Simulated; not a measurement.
Level of theory: DFT PBE, scalar-relativistic, plane waves, PAW. All cells share a 420 eV cutoff and Γ-centred k meshes spaced about 0.3 Å⁻¹ or finer (0.25 for metals, 2π included). No spin polarisation.

This relaxed Ga2SbN3 cell comes from a structure search over trial cells.

```
CELL_PARAMETERS angstrom
5.19217 -2.88784 0.00000
5.19217 2.88784 0.00000
0.00000 0.00000 5.55095
ATOMIC_POSITIONS crystal
Ga 0.49566 0.15167 0.50239
Ga 0.15167 0.49566 0.00239
Ga 0.50434 0.84833 0.00239
Ga 0.84833 0.50434 0.50239
Sb 0.20312 0.79688 0.55687
Sb 0.79688 0.20312 0.05687
N 0.17294 0.43507 0.65505
N 0.56493 0.82706 0.65505
N 0.82265 0.17735 0.45505
N 0.43507 0.17294 0.15505
N 0.82706 0.56493 0.15505
N 0.17735 0.82265 0.95505
```

Question: Is this structure dynamically stable?

Answer: As far as tested, yes. The phonons at Γ show no imaginary mode. After random moves of the atoms it relaxes back. Other q points weren't tested. The optical modes at Γ run from 101 to 684 cm⁻¹ without the long-range field that lifts LO modes in polar insulators. Ga has 4 N at 1.94–2.04 Å; around Sb lie 4 N at 2.22–2.31 Å; N on a site of symmetry 1 has 3 Ga at 1.94–1.96 Å and 1 Sb at 2.31 Å; N on a site of symmetry m has 2 Ga at 2.04 Å and 2 Sb at 2.22–2.27 Å.

Spin–orbit coupling, which can matter for Sb, is left out.

Wall time of the runs, where recorded: PBE cell relaxation (12 atoms), 3.5 min on one thread; PBE phonon run, 14 min on 3 threads. They ran on Intel Xeon Platinum 8375C (Ice Lake). Each time covers all that its run computed. The hosts were shared, so the times are rough. The program was a development build.
